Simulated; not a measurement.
# Relaxing RuC₃

Method: DFT PBE, scalar-relativistic, plane waves, PAW. Cutoff 420 eV, Γ-centred k mesh, Gaussian smearing, no spin polarisation in the final step.

The start puts RuC₃ on the sites of a reported K3N cell (P6_3/mcm, No. 193), with Ru in place of N, C in place of K, at a guessed volume.

```
CELL_PARAMETERS angstrom
4.84903 0.00000 0.00000
-2.42451 4.19938 0.00000
0.00000 0.00000 4.72093
ATOMIC_POSITIONS crystal
Ru 0.00000 0.00000 0.00000
Ru 0.00000 0.00000 0.50000
C 0.26000 0.00000 0.25000
C 0.26000 0.26000 0.75000
C 0.00000 0.26000 0.25000
C 0.74000 0.00000 0.75000
C 0.74000 0.74000 0.25000
C 0.00000 0.74000 0.75000
```

Cell and atoms relax at zero pressure; the relaxation can't lower the symmetry of the start. After a coarse first stage the cell is made exact in the group found at 0.06 Å.

Formation energies are uncorrected and refer to the elements' standard structures at the same level.

(1) Which crystal results?

(2) What are its volume, energy, density and gap?

## Answers

(1) It ends in P6/mmm (No. 191). Conventional cell: a = 3.442 Å, c = 3.084 Å. Around Ru lie 12 C at 2.31 Å; around C lie 4 C at 1.72 Å.

Space group P6/mmm (No. 191). a = 3.442 Å, b = 3.442 Å, c = 3.084 Å, α = 90.00°, β = 90.00°, γ = 120.00°
```json
{"atom": "Ru", "site": "1a", "symmetry": "6/mmm", "x": "0.0000", "y": "0.0000", "z": "0.0000"}
{"atom": "C", "site": "3g", "symmetry": "mmm", "x": "0.5000", "y": "0.0000", "z": "0.5000"}
```

(2) The volume per atom is 7.91 Å³, the density is 7.19 g/cm³ and the energy over the elements is 2.33 eV/atom. The gap on the 18×18×14 mesh is 0 eV (a metal).

The final run used a 18×18×14 mesh on its 4-atom cell and 0.10 eV smearing. The k mesh leaves about 4 meV/atom of noise in metals. Symmetry constrained the relaxation, so the result can be a saddle point.

Cost: 3 runs of about 1.1 core-minutes in all, on Intel Xeon 6975P-C (Granite Rapids) (shared hosts).